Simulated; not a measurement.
# Band structure of MgBr2

```
CELL_PARAMETERS angstrom
3.88385 0.00000 0.00000
-1.94192 3.36351 0.00000
0.00000 0.00000 7.27108
ATOMIC_POSITIONS crystal
Mg 0.00000 0.00000 0.00000
Br 0.33333 0.66667 0.20718
Br 0.66667 0.33333 0.79282
```

Atoms are numbered in the order listed.

Conventional cell: a = 3.884 Å, b = 3.884 Å, c = 7.271 Å, α = 90.00°, β = 90.00°, γ = 120.00°. Mg (atom 1) is surrounded by 6 Br at 2.70 Å. Around Br (atom 2) lie 3 Mg at 2.70 Å.

The cell was built from the CdI2 type and relaxed in the same program, and has space group P-3m1; it needn't be a known or the stable phase.

The calculation used DFT, PBE, all-electron LAPW, scalar-relativistic.

The runs use a Γ-centred 11×11×6 k mesh, Fermi–Dirac smearing of 0.05 eV, basis error target 1 meV/atom, no spin polarisation.

Points in fractions of the reciprocal vectors of this cell: Γ (0, 0, 0), M (0.5, 0, 0), K (0.333, 0.333, 0), A (0, 0, 0.5), L (0.5, 0, 0.5), H (0.333, 0.333, 0.5). The path joins them by straight lines in the order Γ–M–K–Γ–A–L–H–A–L; legs that retrace an earlier one aren't tabulated. Energies are in eV from the top of the valence band.

Problem. Metal or insulator at this level of theory?

Solution. An insulator or semiconductor: gap 4.47 eV, direct at Γ.

Problem. Tabulate bands 28 to 33, counted from the lowest band of the run, along the path.

Solution. 
```
k (1/Å)  point  band 28  band 29  band 30  band 31  band 32  band 33
   0.00      Γ    -0.18     0.00     0.00     4.47     6.09     8.66
   0.13           -0.17    -0.13    -0.01     4.68     6.30     8.28
   0.27           -0.50    -0.13    -0.05     5.19     6.79     7.83
   0.40           -0.66    -0.16    -0.12     5.74     6.86     7.97
   0.53           -0.82    -0.22    -0.21     5.98     6.69     8.10
   0.67           -0.95    -0.33    -0.29     5.77     6.76     7.79
   0.80           -1.03    -0.45    -0.35     5.55     6.81     7.53
   0.93      M    -1.06    -0.51    -0.37     5.47     6.82     7.43
   1.01           -1.13    -0.50    -0.40     5.53     6.90     7.47
   1.09           -1.17    -0.50    -0.48     5.69     7.13     7.57
   1.17           -1.19    -0.62    -0.47     5.90     7.48     7.78
   1.24           -1.27    -0.71    -0.48     6.06     7.88     8.10
   1.32           -1.40    -0.72    -0.51     6.16     8.26     8.47
   1.40           -1.52    -0.68    -0.56     6.20     8.51     8.61
   1.47      K    -1.58    -0.62    -0.62     6.20     8.60     8.60
   1.63           -1.40    -0.78    -0.47     6.22     8.44     8.53
   1.78           -1.05    -0.89    -0.32     6.31     7.95     8.43
   1.94           -0.81    -0.69    -0.21     6.40     7.34     8.41
   2.09           -0.60    -0.37    -0.14     6.07     7.22     7.80
   2.24           -0.40    -0.15    -0.12     5.39     7.04     7.62
   2.40           -0.19    -0.13    -0.02     4.75     6.37     8.20
   2.55      Γ    -0.18     0.00     0.00     4.47     6.09     8.66
   2.61           -0.20     0.00     0.00     4.50     6.09     8.64
   2.68           -0.26     0.00     0.00     4.59     6.09     8.59
   2.74           -0.32     0.00     0.00     4.73     6.07     8.51
   2.80           -0.32    -0.01    -0.01     4.89     6.05     8.41
   2.86           -0.32    -0.01    -0.01     5.04     6.03     8.32
   2.92           -0.32    -0.01    -0.01     5.16     6.00     8.25
   2.98      A    -0.32    -0.01    -0.01     5.21     5.99     8.22
   3.12           -0.36    -0.15    -0.02     5.39     6.19     8.15
   3.25           -0.49    -0.38    -0.07     5.80     6.65     7.96
   3.38           -0.64    -0.40    -0.15     6.06     6.93     7.85
   3.52           -0.80    -0.40    -0.24     5.95     6.88     7.82
   3.65           -0.93    -0.43    -0.32     5.68     6.79     7.70
   3.78           -1.01    -0.48    -0.38     5.47     6.75     7.54
   3.92      L    -1.00    -0.51    -0.40     5.39     6.74     7.47
   3.99           -1.01    -0.49    -0.42     5.46     6.81     7.51
   4.07           -1.05    -0.49    -0.45     5.63     6.99     7.63
   4.15           -1.13    -0.56    -0.43     5.87     7.24     7.81
   4.23           -1.27    -0.58    -0.42     6.12     7.50     7.93
   4.30           -1.44    -0.57    -0.42     6.32     7.71     7.90
   4.38           -1.58    -0.53    -0.45     6.45     7.83     7.83
   4.46      H    -1.63    -0.49    -0.49     6.49     7.83     7.83
   4.61           -1.45    -0.61    -0.39     6.42     7.60     8.03
   4.77           -1.10    -0.71    -0.33     6.36     7.35     8.22
   4.92           -0.74    -0.71    -0.31     6.35     7.25     8.21
   5.07           -0.56    -0.44    -0.30     6.28     7.24     8.02
   5.23           -0.39    -0.38    -0.15     5.94     6.84     7.92
   5.38           -0.38    -0.17    -0.04     5.45     6.25     8.13
   5.54      A    -0.32    -0.01    -0.01     5.21     5.99     8.22
```

The run behind this (3 atoms in its input) took 29 s on one thread of Intel Xeon 6975P-C (Granite Rapids), with a peak memory of 0.54 GiB. The command was `dft run input.yaml --threads 1 --pin off --max-ram 3072MiB --backend cpu --events-out ev --progress --plain --runs-dir out`. The host was shared with other jobs. The program was a development build.
